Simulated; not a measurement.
Theory: DFT PBE, scalar-relativistic, plane waves, PAW. All cells share a 420 eV cutoff and Γ-centred k meshes spaced about 0.3 Å⁻¹ or finer (0.25 for metals, 2π included). No spin polarisation in the final relaxations.

These are static total energies at zero pressure. All come from trial cells, and lower structures may exist.

Task: Order these relaxed structures of Sn2TeAs2 by energy, lowest first, with the energy over the lowest of them.
A.

```
CELL_PARAMETERS angstrom
6.19183 -3.65849 0.00000
6.19183 3.65849 0.00000
0.00000 0.00000 6.94210
ATOMIC_POSITIONS crystal
Sn 0.32464 0.02926 0.20751
Sn 0.97074 0.67536 0.20751
Sn 0.02926 0.32464 0.70751
Sn 0.67536 0.97074 0.70751
Te 0.33350 0.66650 0.37741
Te 0.66650 0.33350 0.87741
As 0.94232 0.33372 0.32728
As 0.66628 0.05768 0.32728
As 0.05768 0.66628 0.82728
As 0.33372 0.94232 0.82728
```

B.

```
CELL_PARAMETERS angstrom
2.10379 1.21462 8.58810
-2.10379 1.21462 8.58810
0.00000 -2.42924 8.58810
ATOMIC_POSITIONS crystal
Sn 0.41161 0.41161 0.41161
Sn 0.58839 0.58839 0.58839
Te 0.00000 0.00000 0.00000
As 0.80169 0.80169 0.80169
As 0.19831 0.19831 0.19831
```

C.

```
CELL_PARAMETERS angstrom
8.67004 0.00000 0.00000
0.00000 2.87053 2.90818
0.00000 -2.87053 2.90818
ATOMIC_POSITIONS crystal
Sn 0.19996 0.24673 0.24673
Sn 0.80004 0.24673 0.24673
Te 0.50000 0.04040 0.04040
As 0.14153 0.74840 0.74840
As 0.85847 0.74840 0.74840
```

D.

```
CELL_PARAMETERS angstrom
-2.68341 2.68341 4.59294
2.68341 -2.68341 4.59294
2.68341 2.68341 -4.59294
ATOMIC_POSITIONS crystal
Sn 0.75000 0.25000 0.50000
Sn 0.25000 0.75000 0.50000
Te 0.00000 0.00000 0.00000
As 0.63672 0.63672 0.00000
As 0.36328 0.36328 0.00000
```

Result: A (0 meV/atom), B (37 meV/atom), C (54 meV/atom), D (69 meV/atom). Forms: A Cmc2_1; B R-3m; C Amm2; D I4/mmm. Counting As or Te atoms around Sn (for each partner element, those within 1.25 times its shortest distance or 1.15 times the sum of covalent radii, where it is the nearest in units of that sum or under 1.3; a plus sign parts groups by distance over the sum of covalent radii): A has Sn 4; B has Sn 6; C has Sn 5; D has Sn 4+4. C holds As–As pairs (shortest 2.45 Å); D holds As–As pairs (shortest 2.51 Å) (bonds between like non-metal atoms; other contacts aren't counted).

These runs have no spin–orbit coupling, which can matter for Te. Cells relaxed within their symmetry can be saddle points. Some types were kept out of the candidates beforehand, so the set may lack a known form.

Time and hardware: 8 of the runs behind this (PBE cell relaxation; inputs of 5 to 10 atoms) took 65 s to 10 min of wall time each (median 3.2 min), on one thread of Intel Xeon Platinum 8259CL (Skylake/Cascade Lake). Launch command: `dft run input.yaml --threads 1 --pin off --max-ram 2560MiB --backend cpu --events-out ev --progress --plain --runs-dir out`. The hosts were shared, so the times are rough. The program was a development build.
